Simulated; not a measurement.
Input file:

```yaml
crystal:
  lattice:
    - [3.279567264, 0.0, 0.0]
    - [-1.639783632, 2.8401885641, 0.0]
    - [0.0, 0.0, 32.0]
  atoms:
    - { symbol: B, position: [0.3333333333, 0.6666666667, 0.5097201517] }
    - { symbol: P, position: [0.6666666667, 0.3333333333, 0.4901146376] }
    - { symbol: F, position: [0.3333333333, 0.6666666667, 0.5530264581] }
    - { symbol: F, position: [0.6666666667, 0.3333333333, 0.4399512526] }
  periodic: [true, true, false]
basis:
  ecutwfc: 420
kpoints:
  mp_grid: { grid: [9, 9, 1] }
hamiltonian:
  xc: pbe
  dispersion: d3bj
scf:
  occupations: { method: gaussian, width: 0.02 }
output:
  forces: true
  stress: true
  eigenvalues: true
relax:
  adjacent_minimum: "off"
  f_tol: 0.005
  max_steps: 80
  cell: { stress_2d_tol: 0.02 }
```

It can be run as
```bash
dft run input.yaml --threads 1 --pin off --backend cpu --events-out ev --progress --plain --runs-dir out  # memory cap (--max-ram) not shown
```

Computed with DFT PBE+D3(BJ), scalar-relativistic, plane waves, PAW.

Part of what the program printed, abridged (final results; tables in files aren't shown):

```
SCF 2 converged in 9 iterations: F = -2529.631287 eV  dr2 = 1.15e-12
SCF converged after 9 iterations
Free energy (F): -2529.631287 eV
Harris-Foulkes:  -2529.631287 eV  (|F-HF|=3.18e-12)
Internal energy: -2529.631287 eV  (E = F + TS)
E sigma→0 (E₀):  -2529.631287 eV
Fermi energy:    -6.290479 eV
--- Per-component energies (eV) ---
  E_band       = -355.671896
  E_kinetic    = 533.337884
  E_local      = -30898.237895  (includes V_loc(G=0)·N_el)
  E_nonlocal   = 191.120760
  E_hartree    = 15131.377634
  E_xc         = -252.588568
  E_vxc        = -302.575039  (∫ρ·V_xc dr)
  E_paw        = -1048.735118  (= ΣΔE_a)
  E_vpaw       = -142.077005  (= ΣTr[D̂ρ^β])
  E_aug_tail   = 0.004155  (compensation charges beyond the density's cutoff)
  E_ewald      = 13814.484273
  E_disp       = -0.394411  (pairwise vdW)
  E_smearing   =  0.000000  (= −TS)
--- Forces (eV/Å), atoms counted from 1 ---
  atom   1  B      0.00000000     0.00000000     0.00031201
  atom   2  P      0.00000000     0.00000000     0.00042108
  atom   3  F      0.00000000     0.00000000    -0.00034743
  atom   4  F      0.00000000     0.00000000    -0.00038898
--- 2D stress c σ (N/m, compression-positive) ---
        0.001968       0.000000       0.000000
        0.000000       0.001968       0.000000
        0.000000       0.000000       0.000000
  P = ½ c Tr σ = 0.0020 N/m
--- Band table (eV; the first three rows and the last of 12) ---
  k-point 0: bands = ["-32.3363", "-30.9926", "-19.7869", "-14.8919", "-12.9266", "-12.3567", "-12.3567", "-11.2709", "-11.2709", "-6.7526", "-6.7526", "-5.8287", "-1.9444", "-1.9444", "-1.1637"]
  k-point 1: bands = ["-32.3226", "-30.9781", "-19.6452", "-14.8724", "-12.9875", "-12.5109", "-12.4010", "-11.3811", "-11.3162", "-7.6627", "-7.0306", "-5.3347", "-2.0466 (-2.0465°)", "-1.2974", "-0.8446"]
  k-point 2: bands = ["-32.2880", "-30.9413", "-19.2331", "-14.8401", "-13.2096", "-12.9463", "-12.5162", "-11.5679", "-11.4267", "-9.0350", "-7.5425", "-4.7117", "-2.3354", "-0.0832", "0.2132"]
  k-point 11: bands = ["-32.2040", "-30.8516", "-17.5232", "-15.1329", "-13.9297", "-13.9040", "-13.3149", "-12.2949", "-11.2175", "-10.7073", "-9.6844", "-2.0874", "0.2296", "0.7040", "2.0502"]
  ° read free of the cell's end (the report's vacuum.weakly_bound_levels)
--- Relaxed structure (1 steps of the walk, 1 accepted, 1 SCFs on fresh bases) ---
  F+E_penalty+E_count = -2529.63128742 eV   max|allowed force component| = 4.219e-4 eV/Å   (the final SCF, on the basis selected at the relaxed cell)
  cell:  # Å, volume = 298.0669 Å³
    - [3.27956726, 0.0, 0.0]
    - [-1.63978363, 2.84018856, 0.0]
    - [0.0, 0.0, 32.0]
  atoms:
    - { symbol: B, position: [0.33333333, 0.66666666, 0.5097201517] }
    - { symbol: P, position: [0.66666666, 0.33333333, 0.4901146376] }
    - { symbol: F, position: [0.33333333, 0.66666666, 0.5530264581] }
    - { symbol: F, position: [0.66666666, 0.33333333, 0.4399512526] }
```

The relaxation met its thresholds.

Cost: a run of the PBE+D3(BJ) cell relaxation behind this (4 atoms in its input) needed 9.4 s of wall time on one thread (processor not recorded). The program was a development build.
